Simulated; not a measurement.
# From formation energies to a reaction energy: CsClO3

Computed with an electronic-structure code, DFT PBE, scalar-relativistic, plane waves, PAW. All cells share a 420 eV cutoff and Γ-centred k meshes spaced about 0.3 Å⁻¹ or finer (0.25 for metals, 2π included). No spin polarisation.

Energies over the elements count from the elements' standard structures at the same level (Cl₂, O₂ as molecules), with no fitted energy shifts.

All energies are static (0 K, no zero-point motion).

A trial structure of CsClO3 (reached from: LiAgF3 type (R3c), changed on relaxing; relaxed: space group R3m (No. 160), a = 6.493 Å, c = 8.984 Å) has a formation energy of -0.742 eV/atom. At its composition the lowest mixture among the elements and 10 reference phases computed alike (known compounds that weren't computed, and may change it: Cs11O3) consists of these:

| phase | source | ΔE_f (eV/atom) |
| --- | --- | --- |
| O2 (gas) | element | 0.000 |
| CsCl (Fm-3m) | textbook type | -2.011 |

Question: Write the balanced decomposition and find its energy per atom, per formula unit and per mole of formula units.

Answer: Balancing Cs, Cl and O gives 2 CsClO3 → 3 O2 + 2 CsCl. The left side holds 10 atoms, and the products take 6/10 (O2) and 4/10 (CsCl) of them. The mixture therefore lies at 6/10 × (0.000) + 4/10 × (-2.011) = -0.804 eV/atom. The reaction energy is -0.804 − (-0.742) = -0.062 eV/atom. Times 5 atoms that is -0.310 eV per CsClO3, and times 96.485 it is -30 kJ per mole of CsClO3. Decomposition is downhill, so the trial structure is unstable against this mixture. Entropy of the gas would favour the products further at finite temperature.
